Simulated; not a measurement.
LuP built on the zincblende prototype, relaxed with r2SCAN, was run in a PAW code under altered settings. All numbers are computed, without spin polarisation but where a row says otherwise.

```yaml
crystal:
  lattice:
    - [0.00000, 3.06875, 3.06875]
    - [3.06875, 0.00000, 3.06875]
    - [3.06875, 3.06875, 0.00000]
  atoms:
    - { symbol: Lu, position: [0.00000, 0.00000, 0.00000] }
    - { symbol: P, position: [0.25000, 0.25000, 0.25000] }
```

The base run's other keys:
```yaml
kpoints:
  mp_grid: { grid: [4, 4, 4] }
hamiltonian:
  xc: hse06
scf:
  occupations: { method: fixed }
  n_extra_bands: 4
```

It takes 15 iterations with 1139 plane waves at 420 eV and 8 k points, and leaves a mean stress of +0.98 GPa. The gap over this mesh is 2.436 eV.

Outcomes, with energy and stress as changes against the base:
```
                                    setting    outcome  ΔF (meV/atom)  Δ mean stress (GPa)  gap on the mesh (eV)  iterations
   PBE hybrid, exx coeff 0.3, omega 0.5 1/Å  converged              –                 +0.2                 2.066          18
PBE hybrid, exx coeff 0.1, omega 0.2078 1/Å  converged              –                 -0.2                 1.973          11
   PBE hybrid, exx coeff 1.5, omega 0.1 1/Å    refused              –                    –                     –           –
      PBE hybrid, exx coeff 0.4, unscreened  converged              –                 +0.1                 4.038          20
           scf.occupations: fermi_dirac 0.2  converged           -0.2                  0.0                 2.435          16
```
A dash marks a value that wasn't obtained or can't be compared. Stress is positive in compression.

- PBE hybrid, exx coeff 0.3, omega 0.5 1/Å. That is 30 % exact exchange, screened with ω = 0.5 1/Å, against HSE06's 25 % screened at 0.208 1/Å. The mean stress moves by +0.2 GPa and the gap on the mesh by -0.369 eV (to 2.066). Totals of different functionals aren't comparable.
- PBE hybrid, exx coeff 0.1, omega 0.2078 1/Å. That is 10 % exact exchange, screened with ω = 0.2078 1/Å, against HSE06's 25 % screened at 0.208 1/Å. The mean stress moves by -0.2 GPa and the gap on the mesh by -0.462 eV (to 1.973). Totals of different functionals aren't comparable.
- PBE hybrid, exx coeff 1.5, omega 0.1 1/Å. The program doesn't start. Error: invalid value for `hamiltonian.xc.exx.coeff`: must be finite and in (0, 1]; got 1.5
- PBE hybrid, exx coeff 0.4, unscreened. That is 40 % exact exchange, at all ranges, against HSE06's 25 % screened at 0.208 1/Å. The mean stress moves by +0.1 GPa and the gap on the mesh by +1.602 eV (to 4.038). Totals of different functionals aren't comparable.

Within 1 meV an atom, 0.1 GPa and 0.005 eV of the base stay: scf.occupations: fermi_dirac 0.2.

Spin-orbit coupling is left out.

The program warns that its thresholds are loose for a hybrid's stress.

The meshes of the hybrids are coarse, so their gaps aren't converged to the digits shown.

Timing: 5 of the runs behind this (inputs of 2 atoms) took 5.7 to 7.4 s of wall time each (median 7.1 s), on 4 threads (processor not recorded). Among them: HSE06 single point, 6.6 s. Launch command: `dft run input.yaml --threads 4 --pin off --max-ram 3686MiB --backend cpu --events-out ev --progress --plain --runs-dir out`. The program was a development build.
